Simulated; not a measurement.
Level of theory: DFT PBE, scalar-relativistic, plane waves, PAW, and for the lanthanide a 4f-in-core norm-conserving potential. Several structures of SrPr2C2 from a search were relaxed, and the powder pattern of one of them was computed from 10° to 70° in 2θ (λ = 1.5406 Å).

Cu Kα1 powder pattern (kinematic, no thermal factors).
```json
{"2θ (°)": "16.60", "relative intensity": "18"}
{"2θ (°)": "26.32", "relative intensity": "41"}
{"2θ (°)": "26.93", "relative intensity": "100"}
{"2θ (°)": "29.38", "relative intensity": "20"}
{"2θ (°)": "29.92", "relative intensity": "44"}
{"2θ (°)": "29.95", "relative intensity": "2"}
{"2θ (°)": "33.07", "relative intensity": "47"}
{"2θ (°)": "33.95", "relative intensity": "20"}
{"2θ (°)": "40.27", "relative intensity": "32"}
{"2θ (°)": "42.45", "relative intensity": "41"}
{"2θ (°)": "42.85", "relative intensity": "2"}
{"2θ (°)": "45.61", "relative intensity": "14"}
{"2θ (°)": "45.87", "relative intensity": "14"}
{"2θ (°)": "45.89", "relative intensity": "4"}
{"2θ (°)": "51.32", "relative intensity": "20"}
{"2θ (°)": "51.77", "relative intensity": "10"}
{"2θ (°)": "52.78", "relative intensity": "5"}
{"2θ (°)": "54.75", "relative intensity": "1"}
{"2θ (°)": "55.15", "relative intensity": "8"}
{"2θ (°)": "55.19", "relative intensity": "6"}
{"2θ (°)": "55.51", "relative intensity": "14"}
{"2θ (°)": "55.76", "relative intensity": "5"}
{"2θ (°)": "56.10", "relative intensity": "2"}
{"2θ (°)": "59.31", "relative intensity": "22"}
{"2θ (°)": "60.28", "relative intensity": "7"}
{"2θ (°)": "60.96", "relative intensity": "11"}
{"2θ (°)": "61.88", "relative intensity": "11"}
{"2θ (°)": "62.17", "relative intensity": "5"}
{"2θ (°)": "68.70", "relative intensity": "7"}
{"2θ (°)": "68.75", "relative intensity": "11"}
{"2θ (°)": "69.39", "relative intensity": "1"}
```

Question: Which structure gives it?
1.

```
Sr Pr C
1.0
     4.51540    0.00000    0.00000
    -2.25770    3.91045    0.00000
     0.00000    0.00000    7.07814
Sr Pr C
1 2 2
Direct
  0.00000 0.00000 0.00000
  0.33333 0.66667 0.63616
  0.66667 0.33333 0.36384
  0.00000 0.00000 0.59703
  0.00000 0.00000 0.40298
```

2.

```
Sr Pr C
1.0
    -1.76431    2.98400    5.96178
     1.76431   -2.98400    5.96178
     1.76431    2.98400   -5.96178
Sr Pr C
1 2 2
Direct
  0.00000 0.00000 0.00000
  0.65833 0.15833 0.50000
  0.34167 0.84167 0.50000
  0.61492 0.50000 0.11492
  0.38508 0.50000 0.88508
```

3.

```
Sr Pr C
1.0
     4.67256    0.00000    0.00000
     0.00000    1.95950    8.83192
     0.00000   -1.95950    8.83192
Sr Pr C
1 2 2
Direct
  0.00000 0.73694 0.73694
  0.50000 0.39448 0.39448
  0.00000 0.02671 0.02671
  0.85950 0.88477 0.88477
  0.14050 0.88477 0.88477
```

Answer: 2. Its strongest line, at 2θ = 26.93°, has d = λ/(2 sin θ) = 3.308 Å and is the (0 1 3) reflection of the conventional Immm cell with a = 3.529 Å, b = 5.968 Å, c = 11.924 Å. The others have their strongest lines at 26.0° (P-3m1); 30.2° (Amm2). In energy it is the lowest of those shown.

These are computed cells and needn't be stable.

The lanthanide is trivalent by construction, without f bands, f moments or other valences.

Run times: 3 of the runs behind this (PBE cell relaxation; inputs of 5 atoms) needed 2.3 to 6.8 min of wall time each, on one thread of Intel Xeon Platinum 8488C (Sapphire Rapids). Launch command: `dft run input.yaml --threads 1 --pin off --max-ram 2816MiB --backend cpu --events-out ev --progress --plain --runs-dir out`. The hosts were shared with other jobs. The program was a development build.
